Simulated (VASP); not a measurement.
# Si57Ge7 (a cell with a defect) in VASP: relaxation of cell and atoms with PBEsol

Aim: the relaxation of cell and atoms of Si57Ge7 (a cell with a defect) with PBEsol.

All numbers are computed with VASP 6.6.1; they aren't measurements. Logs are shortened: lines on timing, memory, paths and dates and some standing lists are left out, and cuts for length are marked.

## Step 1: The crystal as given

The cell holds a defect, 64 atoms: a = 10.870 Å, b = 10.870 Å, c = 10.870 Å, α = 90.00°, β = 90.00°, γ = 90.00°.

The cell was built by a generator and needn't be a form met in nature.

## Step 2: Relaxation of cell and atoms, PBEsol

Input file INCAR:

```
SYSTEM = Si57Ge7
PREC = Accurate
ENCUT = 420
EDIFF = 1E-6
ISMEAR = 0
SIGMA = 0.1
LREAL = .False.
LASPH = .True.
NELM = 60
ALGO = Normal
ISIF = 3
LWAVE = .False.
LCHARG = .False.
GGA = PS
IBRION = 2
NSW = 40
EDIFFG = -0.01
```

Input file KPOINTS:

```
regular mesh
0
Gamma
  2 2 2
  0 0 0
```

Input file POSCAR:

```
Si57Ge7
1.0
   10.8700000000      0.0000000000      0.0000000000
    0.0000000000     10.8700000000      0.0000000000
    0.0000000000      0.0000000000     10.8700000000
Ge Si
7 57
Direct
    0.7500000000      0.0000000000      0.2500000000
    0.8750000000      0.1250000000      0.8750000000
    0.7500000000      0.7500000000      0.0000000000
    0.3750000000      0.1250000000      0.8750000000
    0.6250000000      0.3750000000      0.3750000000
    0.3750000000      0.1250000000      0.3750000000
    0.5000000000      0.7500000000      0.7500000000
    0.0000000000      0.0000000000      0.0000000000
    0.0000000000      0.2500000000      0.2500000000
    0.2500000000      0.0000000000      0.2500000000
    0.2500000000      0.2500000000      0.0000000000
    0.1250000000      0.1250000000      0.1250000000
    0.1250000000      0.3750000000      0.3750000000
    0.3750000000      0.3750000000      0.1250000000
    0.0000000000      0.0000000000      0.5000000000
    0.0000000000      0.2500000000      0.7500000000
    0.2500000000      0.0000000000      0.7500000000
    0.2500000000      0.2500000000      0.5000000000
    0.1250000000      0.1250000000      0.6250000000
    0.1250000000      0.3750000000      0.8750000000
    0.3750000000      0.3750000000      0.6250000000
    0.0000000000      0.5000000000      0.0000000000
    0.0000000000      0.7500000000      0.2500000000
    0.2500000000      0.5000000000      0.2500000000
    0.2500000000      0.7500000000      0.0000000000
    0.1250000000      0.6250000000      0.1250000000
    0.1250000000      0.8750000000      0.3750000000
    0.3750000000      0.6250000000      0.3750000000
    0.3750000000      0.8750000000      0.1250000000
    0.0000000000      0.5000000000      0.5000000000
    0.0000000000      0.7500000000      0.7500000000
    0.2500000000      0.5000000000      0.7500000000
    0.2500000000      0.7500000000      0.5000000000
    0.1250000000      0.6250000000      0.6250000000
    0.1250000000      0.8750000000      0.8750000000
    0.3750000000      0.6250000000      0.8750000000
    0.3750000000      0.8750000000      0.6250000000
    0.5000000000      0.0000000000      0.0000000000
    0.5000000000      0.2500000000      0.2500000000
    0.7500000000      0.2500000000      0.0000000000
    0.6250000000      0.1250000000      0.1250000000
    0.8750000000      0.1250000000      0.3750000000
    0.8750000000      0.3750000000      0.1250000000
    0.5000000000      0.0000000000      0.5000000000
    0.5000000000      0.2500000000      0.7500000000
    0.7500000000      0.0000000000      0.7500000000
    0.7500000000      0.2500000000      0.5000000000
    0.6250000000      0.1250000000      0.6250000000
    0.6250000000      0.3750000000      0.8750000000
    0.8750000000      0.3750000000      0.6250000000
    0.5000000000      0.5000000000      0.0000000000
    0.5000000000      0.7500000000      0.2500000000
    0.7500000000      0.5000000000      0.2500000000
    0.6250000000      0.6250000000      0.1250000000
    0.6250000000      0.8750000000      0.3750000000
    0.8750000000      0.6250000000      0.3750000000
    0.8750000000      0.8750000000      0.1250000000
    0.5000000000      0.5000000000      0.5000000000
    0.7500000000      0.5000000000      0.7500000000
    0.7500000000      0.7500000000      0.5000000000
    0.6250000000      0.6250000000      0.6250000000
    0.6250000000      0.8750000000      0.8750000000
    0.8750000000      0.6250000000      0.8750000000
    0.8750000000      0.8750000000      0.6250000000
```

Potentials or basis: VASP PAW PBE potentials, release 64 (Ge, Si).

The run is started by

```console
$ cat potpaw_PBE.64/Ge/POTCAR potpaw_PBE.64/Si/POTCAR > POTCAR
$ mpirun -np 4 vasp_std > vasp.out
```

OUTCAR:

```text
SYSTEM = Si57Ge7
   PREC = Accurate
   ENCUT = 420
   EDIFF = 1E-6
   ISMEAR = 0
   LREAL = .False.
   LASPH = .True.
   NELM = 60
   ISIF = 3
   GGA = PS
   IBRION = 2
   NSW = 40
   EDIFFG = -0.01

 ion  position               nearest neighbor table
   1  0.750  0.000  0.250-  41 2.35  42 2.35  55 2.35  57 2.35
   2  0.875  0.125  0.875-   8 2.35  16 2.35  40 2.35  46 2.35
   3  0.750  0.750  0.000-  54 2.35  57 2.35  62 2.35  63 2.35
   4  0.375  0.125  0.875-  11 2.35  17 2.35  38 2.35  45 2.35
   5  0.625  0.375  0.375-  39 2.35  47 2.35  53 2.35  58 2.35
   6  0.375  0.125  0.375-  10 2.35  18 2.35  39 2.35  44 2.35
[... 56 lines left out ...]
  63  0.875  0.625  0.875-   3 2.35  22 2.35  31 2.35  59 2.35
  64  0.875  0.875  0.625-  15 2.35  31 2.35  46 2.35  60 2.35

  LATTYP: Found a simple cubic cell.
 ALAT       =    10.8700000000

  Lattice vectors:

 A1 = (  10.8700000000,   0.0000000000,   0.0000000000)
 A2 = (   0.0000000000,  10.8700000000,   0.0000000000)
 A3 = (   0.0000000000,   0.0000000000,  10.8700000000)

Analysis of symmetry for initial positions (statically):
=====================================================================
 Subroutine PRICEL returns:
 Original cell was already a primitive cell.

 Routine SETGRP: Setting up the symmetry group for a
 simple cubic supercell.

 Subroutine GETGRP returns: Found  1 space group operations
 (whereof  1 operations were pure point group operations)
 out of a pool of 48 trial point group operations.

The static configuration has the point symmetry C_1 .

Analysis of symmetry for dynamics (positions and initial velocities):
=====================================================================
 Subroutine PRICEL returns:
 Original cell was already a primitive cell.

 Routine SETGRP: Setting up the symmetry group for a
 simple cubic supercell.

 Subroutine GETGRP returns: Found  1 space group operations
 (whereof  1 operations were pure point group operations)
 out of a pool of 48 trial point group operations.

The dynamic configuration has the point symmetry C_1 .

 Subroutine INISYM returns: Found  1 space group operations
 (whereof  1 operations are pure point group operations),
 and found     1 'primitive' translations

----------------------------------------------------------------------------------------

                                     Primitive cell

  volume of cell :    1284.3655

  direct lattice vectors                    reciprocal lattice vectors
    10.870000000  0.000000000  0.000000000     0.091996320  0.000000000  0.000000000
     0.000000000 10.870000000  0.000000000     0.000000000  0.091996320  0.000000000
     0.000000000  0.000000000 10.870000000     0.000000000  0.000000000  0.091996320

  length of vectors
    10.870000000 10.870000000 10.870000000     0.091996320  0.091996320  0.091996320

  position of ions in fractional coordinates (direct lattice)
     0.750000000  0.000000000  0.250000000
     0.875000000  0.125000000  0.875000000
     0.750000000  0.750000000  0.000000000
     0.375000000  0.125000000  0.875000000
     0.625000000  0.375000000  0.375000000
     0.375000000  0.125000000  0.375000000
[... 56 lines left out ...]
     0.875000000  0.625000000  0.875000000
     0.875000000  0.875000000  0.625000000

  ion indices of the primitive-cell ions
   primitive index   ion index
                 1           1
                 2           2
                 3           3
                 4           4
                 5           5
                 6           6
[... 56 lines left out ...]
                63          63
                64          64

[... 29 lines left out ...]
  0.500000  0.000000  0.000000      1.000000
  0.000000  0.500000  0.000000      1.000000
  0.000000  0.000000  0.500000      1.000000
  0.500000  0.500000  0.000000      1.000000
  0.000000  0.500000  0.500000      1.000000
  0.500000  0.000000  0.500000      1.000000
  0.500000  0.500000  0.500000      1.000000
   k-points           NKPTS =      8   k-points in BZ     NKDIM =      8   number of bands    NBANDS=    164
   number of dos      NEDOS =    301   number of ions     NIONS =     64
   total plane-waves  NPLWV = 512000
   dimension x,y,z NGX =    80 NGY =   80 NGZ =   80
   dimension x,y,z NGXF=   160 NGYF=  160 NGZF=  160
   ions per type =               7  57
   NGX,Y,Z   is equivalent  to a cutoff of  12.24, 12.24, 12.24 a.u.
   NGXF,Y,Z  is equivalent  to a cutoff of  24.47, 24.47, 24.47 a.u.
 SYSTEM =  Si57Ge7
   PREC   = accura    normal or accurate (medium, high low for compatibility)
   ISTART =      0    job   : 0-new  1-cont  2-samecut
   ICHARG =      2    charge: 1-file 2-atom 10-const
   ISPIN  =      1    spin polarized calculation?
   LNONCOLLINEAR =      F non collinear calculations
   LSORBIT =      F    spin-orbit coupling
   LASPH  =      T    aspherical Exc in radial PAW
   ENCUT  =  420.0 eV  30.87 Ry    5.56 a.u.  18.16 18.16 18.16*2*pi/ulx,y,z
   NELM   =     60;   NELMIN=  2; NELMDL= -5     # of ELM steps
   EDIFF  = 0.1E-05   stopping-criterion for ELM
   LREAL  =      F    real-space projection
   EDIFFG = -.1E-01   stopping-criterion for IOM
   NSW    =     40    number of steps for IOM
   IBRION =      2    ionic relax: 0-MD 1-quasi-New 2-CG
   NFREE  =      1    steps in history (QN), initial steepest desc. (CG)
   ISIF   =      3    stress and relaxation
   ISYM   =      2    0-nonsym 1-usesym 2-fastsym
   POTIM  = 0.5000    time-step for ionic-motion
   TEBEG  =    0.0;   TEEND  =   0.0 temperature during run
   PSTRESS=    0.0 pullay stress
   NELECT =     256.0000    total number of electrons
   NUPDOWN=      -1.0000    fix difference up-down
   EMIN   =  10.00;   EMAX   =-10.00  energy-range for DOS
   EFERMI =   0.00;   METHOD = LEGACY
   ISMEAR =     0;   SIGMA  =   0.10  broadening in eV -4-tet -1-fermi 0-gaus
   EFERMI_NEDOS =   21; number of points for ismear=-14 and -15
   IALGO  =     38    algorithm
   IMIX   =      4    mixing-type and parameters
     AMIX     =   0.40;   BMIX     =  1.00
     AMIX_MAG =   1.60;   BMIX_MAG =  1.00
  volume/ion in A,a.u.               =      20.07       135.43
  Fermi-wavevector in a.u.,A,eV,Ry     =   0.956295  1.807136 12.442533  0.914500
  Thomas-Fermi vector in A             =   2.085210
   LORBIT       =      0    0 simple, 1 ext, 2 COOP (PROOUT), +10 PAW based schemes
   GGA     = PS    functional components
   LHFCALC =     F    Hartree Fock is set to
   AEXX    =    0.0000 exact exchange contribution
   IVDW    =     0    specifies the selected vdW correction
   LEPSILON=     F    determine dielectric tensor
   LRPA    =     F    only Hartree local field effects (RPA)
 conjugate gradient relaxation of ions
 non-spin polarized calculation
 Gauss-broadening in eV      SIGMA  =   0.10
  energy-cutoff  :      420.00
  volume of cell :     1284.37
 maximum number of plane-waves:     25173
 NGX is ok and might be reduce to    80
   NGX = 37   NGY = 37   NGZ = 37

--------------------------------------- Ionic step        1  -------------------------------------------

 number of electron     256.0000016 magnetization

 Free energy of the ion-electron system (eV)
  ---------------------------------------------------
  ext. energy  EPLUGINS =         0.00000000
  ---------------------------------------------------
  free energy    TOTEN  =      -360.94313620 eV

  energy without entropy =     -360.94290337  energy(sigma->0) =     -360.94301978

------------------------ aborting loop because EDIFF is reached ----------------------------------------

  FORCE on cell =-STRESS in cart. coord.  units (eV):
  Direction    XX          YY          ZZ          XY          YZ          ZX
  --------------------------------------------------------------------------------------
  -------------------------------------------------------------------------------------
  Total       11.5463574     11.5304088     11.5396582      0.0017589      0.0002710      0.0103706
  in kB       14.4034639     14.3835688     14.3951070      0.0021942      0.0003381      0.0129367
  external PRESSURE =      14.3940465 kB  Pullay stress =       0.0000000 kB
[... 275 lines left out ...]
  FREE ENERGIE OF THE ION-ELECTRON SYSTEM (eV)
  ---------------------------------------------------
  free  energy   TOTEN  =      -361.1911590099 eV

  energy  without entropy=     -361.1910198534  energy(sigma->0) =     -361.19108943

[... ionic steps 4 to 9 ...]

--------------------------------------- Ionic step       10  -------------------------------------------

 number of electron     255.9999993 magnetization

------------------------ aborting loop because EDIFF is reached ----------------------------------------
[... 191 lines left out ...]
--------------------------------------- Ionic step       12  -------------------------------------------

 number of electron     255.9999994 magnetization

 Free energy of the ion-electron system (eV)
  ---------------------------------------------------
  ext. energy  EPLUGINS =         0.00000000
  ---------------------------------------------------
  free energy    TOTEN  =      -361.26169172 eV

  energy without entropy =     -361.26147830  energy(sigma->0) =     -361.26158501

 E-fermi :   5.7284     XC(G=0):  -9.5096

 val. band max:        5.5007245045   @ k =   0.0000   0.0000   0.0000
 cond. band min:       5.9482894488   @ k =   0.0000   0.5000   0.0000
 fundamental gap:      0.4475649443
 Fermi energy:         5.7284143481

 k-point     1 :       0.0000    0.0000    0.0000
  band No.  band energies     occupation
      1      -6.5734      2.00000
      2      -5.5725      2.00000
      3      -5.5439      2.00000
      4      -5.5250      2.00000
      5      -5.4812      2.00000
      6      -5.4620      2.00000
[... 1133 lines left out ...]
    139       6.8778      0.00000
    140       6.8994      0.00000
 [bands above 140 left out]

------------------------ aborting loop because EDIFF is reached ----------------------------------------

  FORCE on cell =-STRESS in cart. coord.  units (eV):
  Direction    XX          YY          ZZ          XY          YZ          ZX
  --------------------------------------------------------------------------------------
  -------------------------------------------------------------------------------------
  Total        0.0419750      0.0417208      0.0392049     -0.0546462     -0.0416470     -0.0467861
  in kB        0.0515913      0.0512789      0.0481866     -0.0671655     -0.0511882     -0.0575046
  external PRESSURE =       0.0503523 kB  Pullay stress =       0.0000000 kB
[... 79 lines left out ...]
  FREE ENERGIE OF THE ION-ELECTRON SYSTEM (eV)
  ---------------------------------------------------
  free  energy   TOTEN  =      -361.2616917236 eV

  energy  without entropy=     -361.2614783002  energy(sigma->0) =     -361.26158501

 reached required accuracy - stopping structural energy minimisation
```

It took 87 min on 4 MPI ranks of Intel Xeon Platinum 8488C (Sapphire Rapids), shared host; peak memory 0.53 GiB.

What came out:

| Property | Result |
| --- | --- |
| Free energy | -361.2617 eV |
| Relaxed volume | 20.37 Å³/atom |
| Relaxed cell | a = 10.924 Å, b = 10.924 Å, c = 10.924 Å, α = 90.00°, β = 90.00°, γ = 90.00° |
| Space group after relaxing (to 0.05 Å) | P1 (No. 1) |
| Energy gained by relaxing | 5.0 meV/atom |
| Ionic steps | 12 |
| Pressure after relaxing | 0.0 GPa |
| Largest force after relaxing | 0.008 eV/Å |
| Band gap on the k mesh | 0.45 eV, indirect (least direct gap 0.47 eV) |

Forces in eV/Å, atoms in the order of the input:
```
Ge  -0.002  0.003  0.001
Ge  -0.002 -0.003  0.004
Ge   0.005  0.002 -0.001
Ge   0.000 -0.002 -0.004
Ge  -0.001 -0.006 -0.002
Ge  -0.001  0.002  0.000
Ge   0.001  0.004  0.004
Si   0.004 -0.004 -0.001
Si   0.000  0.003 -0.001
Si   0.004 -0.001 -0.003
Si  -0.001 -0.002  0.003
Si  -0.006  0.002  0.002
Si   0.000 -0.008  0.000
Si  -0.003 -0.004 -0.001
Si   0.000  0.000  0.005
Si   0.001 -0.002  0.005
Si  -0.004 -0.002  0.003
Si   0.006  0.002  0.003
Si   0.004  0.003 -0.004
Si   0.002 -0.002 -0.002
Si  -0.003 -0.001 -0.001
Si  -0.005  0.002 -0.002
Si  -0.003  0.000  0.002
Si   0.004  0.003  0.006
Si   0.001  0.006 -0.001
Si  -0.001 -0.004 -0.001
Si  -0.002  0.002 -0.002
Si   0.000 -0.003  0.002
Si   0.006 -0.001 -0.003
Si  -0.003  0.007 -0.003
Si  -0.001  0.004  0.005
Si   0.003  0.002  0.003
Si   0.002  0.002 -0.001
Si   0.003 -0.002  0.001
Si   0.000  0.000 -0.004
Si  -0.001 -0.004 -0.003
Si  -0.002  0.003 -0.001
Si   0.003  0.000  0.001
Si   0.002 -0.001 -0.001
Si  -0.002  0.002  0.003
Si  -0.001 -0.002  0.000
Si   0.000  0.002 -0.004
Si   0.000 -0.005  0.001
Si   0.002  0.002  0.000
Si   0.005  0.002 -0.003
Si  -0.001 -0.001  0.005
Si  -0.001 -0.001  0.003
Si  -0.002 -0.002 -0.003
Si  -0.002  0.001 -0.003
Si   0.000 -0.004 -0.002
Si   0.002  0.003  0.004
Si   0.000 -0.001  0.004
Si   0.001  0.005  0.002
Si   0.000  0.003 -0.004
Si  -0.002  0.001 -0.001
Si  -0.002 -0.001 -0.004
Si  -0.001  0.004 -0.001
Si   0.002  0.001  0.000
Si   0.003  0.003  0.002
Si   0.002 -0.003 -0.001
Si  -0.004 -0.004  0.001
Si  -0.001  0.001  0.002
Si  -0.004 -0.002 -0.003
Si  -0.005 -0.001 -0.001
```

Step by step:
```csv
step,energy change (eV),largest force (eV/Å),pressure (GPa),volume (Å³)
1,0.0000,0.5948,1.44,1284.37
2,-0.2346,0.1871,-0.99,1318.17
3,-0.2480,0.2541,-0.55,1311.64
4,-0.3035,0.1199,-0.03,1304.07
5,-0.3054,0.1241,0.09,1302.36
6,-0.3137,0.0550,0.01,1303.46
7,-0.3156,0.0506,-0.05,1304.30
8,-0.3178,0.0253,0.02,1303.33
9,-0.3179,0.0278,0.04,1303.07
10,-0.3184,0.0122,-0.02,1303.92
11,-0.3184,0.0122,-0.02,1303.97
12,-0.3186,0.0083,0.01,1303.54
```

Caveat: the PAW data sets were made with another functional, which shifts forces and pressure a little. As with any semilocal functional, this PBEsol gap is likely too small.
